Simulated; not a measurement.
BeSe, h-MgO type (no longer in that coordination) (r2SCAN geometry), in the program:

```
Be Se
1.0
     3.66776    0.00000    0.00000
    -1.83388    3.17638    0.00000
     0.00000    0.00000    7.40829
Be Se
2 2
Cartesian
  0.0000 2.1176 1.8521
  1.8339 1.0588 5.5562
  1.8339 1.0588 1.8521
  0.0000 2.1176 5.5562
```

G0W0@PBE with 324 empty bands, a screening cutoff of 140 eV and a 6×6×2 mesh (PAW, contour deformation) gives 4.984 eV over the mesh points, from a PBE gap of 3.639 eV; it sums over 342 bands with 327 plane waves in the screening and a wave cutoff of 420 eV. The G0W0 figures hold for the stated bands, cutoff and mesh and aren't extrapolated. These are computed values for a spin-unpolarised cell that may be hypothetical; none is a measurement.

(1) Another run gave a Kohn-Sham gap of 3.639 eV and a G0W0 gap of 5.056 eV, summing over 614 bands with 623 plane waves in the screening and a wave cutoff of 420 eV. What was changed?

(2) Estimate the gap with frequency model Godby-Needs pole.

## Answers

(1) Empty bands 596, screening cutoff 210 eV. The counts of bands and plane waves show it.

(2) 4.994 eV (+0.010 eV), from a Kohn-Sham gap of 3.639 eV.

Spin-orbit coupling is left out.

Timing: 3 timed runs behind this (inputs of 4 atoms) needed 3.4 to 15 min of wall time each, on 2 threads of Arm Neoverse V2. Launch command: `dft run input.yaml --threads 2 --pin off --max-ram 3686MiB --backend cpu --events-out ev --progress --plain --runs-dir out`. The hosts were shared, so the times are rough. The program was a development build.
